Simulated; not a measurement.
MgSe, 2 atoms in the cell. Symmetry: P-6m2, No. 187, hexagonal system. The conventional cell has a = 4.490 Å, b = 4.490 Å, c = 2.759 Å, α = 90.00°, β = 90.00°, γ = 120.00°. Around Mg (site symmetry -6m2) lie 2 Mg at 2.76 Å and 6 Se at 2.94 Å. Se (site symmetry -6m2) is surrounded by 2 Se at 2.76 Å and 6 Mg at 2.94 Å. The cell was built by a generator and needn't be a form met in nature.

| Property | Result |
| --- | --- |
| Program | unnamed code |
| Task | relaxation of cell and atoms |
| Functional | revPBE |
| Dispersion | D3(BJ) |
| Potentials or basis | built-in PAW |
| Cutoff | 420 eV (not typed: the program's choice for these potentials) |
| k mesh | 7 × 7 × 10 |
| Occupations | fermi-dirac, width 0.05 eV |
| Spin | no spin polarisation |

Potentials or basis: built-in PAW.

Launch:

```console
$ dft run input.yaml --threads 2 --pin off --max-ram 5632MiB --backend cpu --events-out ev --progress --plain --runs-dir out
```

Hardware: 2 threads of AMD EPYC 7R43 64-Core Processor (Zen 3) (shared host).

Problem. How long does it take, and how much memory?

Solution. Run time: 22 s on 2 threads of AMD EPYC 7R43 64-Core Processor (Zen 3) (shared host), peak memory 0.41 GiB. Counts: scf iterations 69, plane waves 779, k points 48, bands 17, ion steps 13.
